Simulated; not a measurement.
An input and the part of its output that reports the observables at the nuclei.

The cell is a structure deposited in the COD, relaxed with PBE at fixed cell and then changed (z compressed by 1 %, ions relaxed).

```yaml
crystal:
  lattice:
    - [4.7158, 0.0, 0.0]
    - [-2.3579, 4.0840025992, 0.0]
    - [0.0, 0.0, 11.79783]
  atoms:
    - { symbol: Si, position: [0.0, 0.0, 0.0104003558] }
    - { symbol: Si, position: [0.0, 0.0, 0.5104003558] }
    - { symbol: P, position: [0.6666666667, 0.3333333333, 0.3911776184] }
    - { symbol: P, position: [0.3333333333, 0.6666666667, 0.8911776184] }
    - { symbol: P, position: [0.6666666667, 0.3333333333, 0.1296230666] }
    - { symbol: P, position: [0.3333333333, 0.6666666667, 0.6296230666] }
    - { symbol: O, position: [0.9450060969, 0.2734544979, 0.0971666319] }
    - { symbol: O, position: [0.671551599, 0.9450060969, 0.5971666319] }
    - { symbol: O, position: [0.7265455021, 0.671551599, 0.0971666319] }
    - { symbol: O, position: [0.0549939031, 0.7265455021, 0.5971666319] }
    - { symbol: O, position: [0.328448401, 0.0549939031, 0.0971666319] }
    - { symbol: O, position: [0.2734544979, 0.328448401, 0.5971666319] }
    - { symbol: O, position: [0.6666666667, 0.3333333333, 0.2604010421] }
    - { symbol: O, position: [0.3333333333, 0.6666666667, 0.7604010421] }
    - { symbol: O, position: [0.9450166157, 0.2734630851, 0.4236326738] }
    - { symbol: O, position: [0.6715535307, 0.9450166157, 0.9236326738] }
    - { symbol: O, position: [0.7265369149, 0.6715535307, 0.4236326738] }
    - { symbol: O, position: [0.0549833843, 0.7265369149, 0.9236326738] }
    - { symbol: O, position: [0.3284464693, 0.0549833843, 0.4236326738] }
    - { symbol: O, position: [0.2734630851, 0.3284464693, 0.9236326738] }
kpoints:
  mp_grid: { grid: [6, 6, 2] }
scf:
  occupations: { method: fermi_dirac, width: 0.02 }
hamiltonian:
  xc: pbe
  pseudopotentials: { kind: paw }
output:
  forces: true
  stress: true
  populations: true
  efg: { quadrupole_moments_barn: { O: -0.02558 }, contact_densities: true }
relax:
  f_tol: 0.02
  max_steps: 60
```

```sh
dft run input.yaml --threads 4 --pin off --max-ram 8192MiB --backend cpu --events-out ev --progress --plain --runs-dir out
```

The run relaxes the ions first, and the block belongs to the relaxed positions.

Of the output, the block on the nuclei alone is shown; the set-up, the SCF iterations, energies, forces and stress are cut. One atom of each set with nearly equal values is shown.

```
--- PAW observables at the nuclei: V_zz in 10²¹ V/m², potentials from the cell's mean, atoms counted from 1 ---
  atom   1  Si V_zz =    +0.320057   η = 0.0000   by run symmetry: allowed
            electrostatic potential = -1354.157864 V   contact ρ = 12798.310443 e/Å³
  atom   3  P  V_zz =    +4.069754   η = 0.0000   by run symmetry: allowed
            electrostatic potential = -1487.967279 V   contact ρ = 16006.131065 e/Å³
  atom   7  O  V_zz =   +12.003543   η = 0.3139   by run symmetry: allowed   C_q = -7.4245 MHz
            electrostatic potential = -620.139310 V   contact ρ = 2154.921512 e/Å³
  atom  13  O  V_zz =   +15.680228   η = 0.0000   by run symmetry: allowed   C_q = -9.6986 MHz
            electrostatic potential = -619.121076 V   contact ρ = 2152.002027 e/Å³
```

The relaxation (4 steps) took 22 s of wall time (78 s of CPU time) and 0.89 GiB at its peak, on 4 threads of Intel Xeon Platinum 8259CL CPU @ 2.50GHz (Skylake/Cascade Lake) (x86_64; 16 cores open to the job, memory cap 8.0 GiB, no GPU), a shared host with a load of 0.6 a core.

At this changed cell the PBE pressure is 7 GPa. The database positions were far from equilibrium, so the relaxed structure may not be the compound's real one.
